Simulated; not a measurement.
Zincblende GeSi, relaxed with r2SCAN in a PAW code. The symmetry is F-43m (No. 216, cubic); a = 5.545 Å in the conventional setting, 21.31 Å³ an atom. Around Ge lie 4 Si at 2.40 Å; around Si lie 4 Ge at 2.40 Å.

The axes x, y and z are those of this cell:
```xyz
2
Lattice="0.0000 2.7723 2.7723 2.7723 0.0000 2.7723 2.7723 2.7723 0.0000" Properties=species:S:1:pos:R:3 pbc="T T T"
Ge    0.0000    0.0000    0.0000
Si    1.3862    1.3862    1.3862
```

Unstrained: PBE gives an indirect gap of 0.563 eV, from Γ to Γ–X (0.84 of the way from Γ); the least direct gap is 1.646 eV at Γ. The r2SCAN gap is indirect, 0.773 eV (Γ to Γ–X (0.84 of the way from Γ)), below the direct gap of 2.154 eV at Γ. HSE06 gives an indirect gap of 1.099 eV, from Γ to Γ–X (0.84 of the way from Γ); the least direct gap is 2.555 eV at Γ. Meshes: PBE 8×8×8, r2SCAN 8×8×8, HSE06 6×6×6. Strains are changes of length per length. After each strain the atoms were relaxed again with r2SCAN within the symmetry that the strain leaves, so tilts or polar shifts that break it weren't tested; points keep the names that they have in the unstrained zone. All values are calculated for a non-magnetic cell, which may be hypothetical.

(1) One strain changed the r2SCAN stress by xx +3.75, yy +3.75, zz +3.75 GPa (compression positive) and the gap by -0.068 eV (PBE), -0.063 eV (r2SCAN), -0.064 eV (HSE06). Which kind of strain was it, and roughly how large?

(2) Apply biaxial +3.29 % in x and y, z held. How far does the gap move, against the unstrained cell?

(3) Estimate what uniaxial +1.12 % along [111], other directions held does to the gap.

Answers

(1) Isotropic -1.34 % on every length. The pattern of the stress gives the kind; the size needs the stiffness, so it is an estimate.

(2) PBE: the gap goes from 0.563 to 0.328 eV (-0.235 eV); the edges go from Γ → Γ–X (0.84) to Γ → Γ–X (0.82); with r2SCAN the top three valence levels at Γ, degenerate before, become 1+2 from the top over 238 meV. r2SCAN: the gap goes from 0.773 to 0.507 eV (-0.266 eV); the edges go from Γ → Γ–X (0.84) to Γ → Γ–X (0.82). HSE06: the gap goes from 1.099 to 0.837 eV (-0.262 eV); the edges go from Γ → Γ–X (0.84) to Γ → Γ–X (0.82). The r2SCAN energy rises by 26.7 meV an atom.

(3) PBE: the gap goes from 0.563 to 0.546 eV (-0.017 eV); with r2SCAN the top three valence levels at Γ, degenerate before, become 2+1 from the top over 97 meV. r2SCAN: the gap goes from 0.773 to 0.753 eV (-0.020 eV). HSE06: the gap goes from 1.099 to 1.080 eV (-0.019 eV). The r2SCAN energy rises by 1.5 meV an atom.

Spin-orbit coupling is left out.

Where an edge lies off the special points, it is a point of the mesh or the k point where a search put PBE's edge or least direct gap, reused for the other functionals, whose own edges may lie a little apart.

The meshes of the hybrids are coarse, so their gaps aren't converged to the digits shown.

The splittings at Γ are without spin-orbit coupling, which regroups them where it is of like size or larger.

Wall time of the runs with 2 atoms in the input: PBE single point (4 runs), 0.7 to 5.8 s each; r2SCAN single point (4 runs), 1.5 to 13 s each; HSE06 single point (4 runs), 27 s to 4.8 min each. They ran on 2 to 4 threads (processor not recorded). Launch command of the longest: `dft run input.yaml --threads 2 --pin off --max-ram 2211MiB --backend cpu --events-out ev --progress --plain --runs-dir out`. Each time covers all that its run computed. The program was a development build.
